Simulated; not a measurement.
These are results of an electronic-structure code, DFT PBE, scalar-relativistic, plane waves, PAW, not measurements. All cells share a 420 eV cutoff and Γ-centred k meshes spaced about 0.3 Å⁻¹ or finer (0.25 for metals, 2π included). Collinear spin in cells that started with moments and kept them past the coarse steps, no spin elsewhere.

These are static total energies at zero pressure. All come from trial cells, and lower structures may exist.

Question: These unrelaxed guesses for SrAlO4 are each relaxed within their symmetry. Order them by the energy at which they end, lowest first.
A.

```
CELL_PARAMETERS angstrom
4.95000 0.00000 0.00000
0.00000 5.90000 0.00000
-0.09424 0.00000 5.39918
ATOMIC_POSITIONS crystal
Sr 0.50000 0.32000 0.75000
Sr 0.50000 0.68000 0.25000
Al 0.00000 0.18000 0.25000
Al 0.00000 0.82000 0.75000
O 0.74000 0.38000 0.11000
O 0.26000 0.38000 0.39000
O 0.78000 0.11000 0.56000
O 0.22000 0.11000 0.94000
O 0.26000 0.62000 0.89000
O 0.74000 0.62000 0.61000
O 0.22000 0.89000 0.44000
O 0.78000 0.89000 0.06000
```

B.

```
CELL_PARAMETERS angstrom
4.93845 0.00000 0.00000
0.00000 2.67906 0.00000
-0.00596 0.00000 5.55918
ATOMIC_POSITIONS crystal
Sr 0.00000 0.00000 0.00000
Al 0.50000 0.50000 0.50000
O 0.30303 0.50000 0.13377
O 0.69697 0.50000 0.86623
O 0.82229 0.00000 0.34793
O 0.17771 0.00000 0.65207
```

C.

```
CELL_PARAMETERS angstrom
3.85000 0.00000 0.00000
0.00000 3.85000 0.00000
0.00000 0.00000 5.30000
ATOMIC_POSITIONS crystal
Sr 0.50000 0.50000 0.50000
Al 0.00000 0.00000 0.00000
O 0.00000 0.00000 0.62550
O 0.00000 0.00000 0.37450
O 0.50000 0.00000 0.00000
O 0.00000 0.50000 0.00000
```

D.

```
CELL_PARAMETERS angstrom
4.23460 0.00000 0.00000
0.01117 4.27448 0.00000
2.08142 2.07553 5.29432
ATOMIC_POSITIONS crystal
Sr 0.98923 0.02117 0.99833
Al 0.25613 0.73782 0.50176
O 0.04091 0.53577 0.92723
O 0.20136 0.19926 0.59134
O 0.46356 0.95303 0.07245
O 0.79882 0.80295 0.40890
```

Answer: A (ends in P2/c, 0 meV/atom), B (ends in P2/m, 67 meV/atom), C (ends in P4/mmm, 106 meV/atom), D (ends in C2/m, 154 meV/atom).

The magnetic state reached may not be the lowest. With atoms moved at random, P2/c came back. Without a clear test, and held by symmetry: P2/m, P4/mmm and C2/m. Some structure types and database cells were kept out of the candidates from the start, so a known form may be missing.

Time and hardware: 8 of the runs behind this (inputs of 6 to 12 atoms; 2 unconverged or failed) lasted 16 s to 8.2 min of wall time each (median 2.3 min), on one thread of Intel Xeon Platinum 8259CL (Skylake/Cascade Lake). Launch command: `dft run input.yaml --threads 1 --pin off --max-ram 2560MiB --backend cpu --events-out ev --progress --plain --runs-dir out`. The hosts were shared with other jobs. The program was a development build.
